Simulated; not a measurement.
## Structure optimisation: rhenium, dhcp

The calculation used an electronic-structure code, DFT, r2SCAN, plane waves (500 eV) with PAW, scalar-relativistic. (PAW data from PBE, frozen cores regenerated.)

k-point mesh 13×13×4, Fermi-Dirac smearing 0.1 eV, no spin polarisation. Cell and atoms relax.

Starting structure:

```yaml
crystal:
  lattice:
    - [2.7505166939, 0.0, 0.0]
    - [-1.3752583469, 2.3820173304, 0.0]
    - [0.0, 0.0, 8.9831875222]
  atoms:
    - { symbol: Re, position: [0.0, 0.0, 0.0] }
    - { symbol: Re, position: [0.0, 0.0, 0.5] }
    - { symbol: Re, position: [0.3333333333, 0.6666666667, 0.25] }
    - { symbol: Re, position: [0.6666666667, 0.3333333333, 0.75] }
hamiltonian:
  xc: r2scan
  pseudopotentials:
    kind: paw
    paw:
      Re: "pseudopotentials/Re.paw"
basis:
  ecutwfc: 500
  fft_grid_basis: typed
kpoints:
  mp_grid: { grid: [13, 13, 4], shift: [0, 0, 0] }
magnetization:
  spin_polarized: false
scf:
  occupations: { method: fermi_dirac, width: 0.1 }
relax:
  max_steps: 60
  f_tol: 0.01
  cell: {}
```

**Question.** What cell does the relaxation end in?

**Answer.** P6_3/mmc with a = 2.761 Å, c = 8.905 Å (c/a = 3.226); 14.69 Å³ per atom against 14.71 at the start (-0.1 %).

**Question.** How much energy does the relaxation gain?

**Answer.** 2.4 meV per atom.

The r2SCAN relaxation behind this (4 atoms in its input) took 89 s of wall time on one thread of Intel Xeon Platinum 8259CL (Skylake/Cascade Lake). Command: `dft run input.yaml --threads 1 --pin off --max-ram 3584MiB --backend cpu --events-out ev --progress --plain --runs-dir out`. The host was shared with other jobs. The program was a development build.
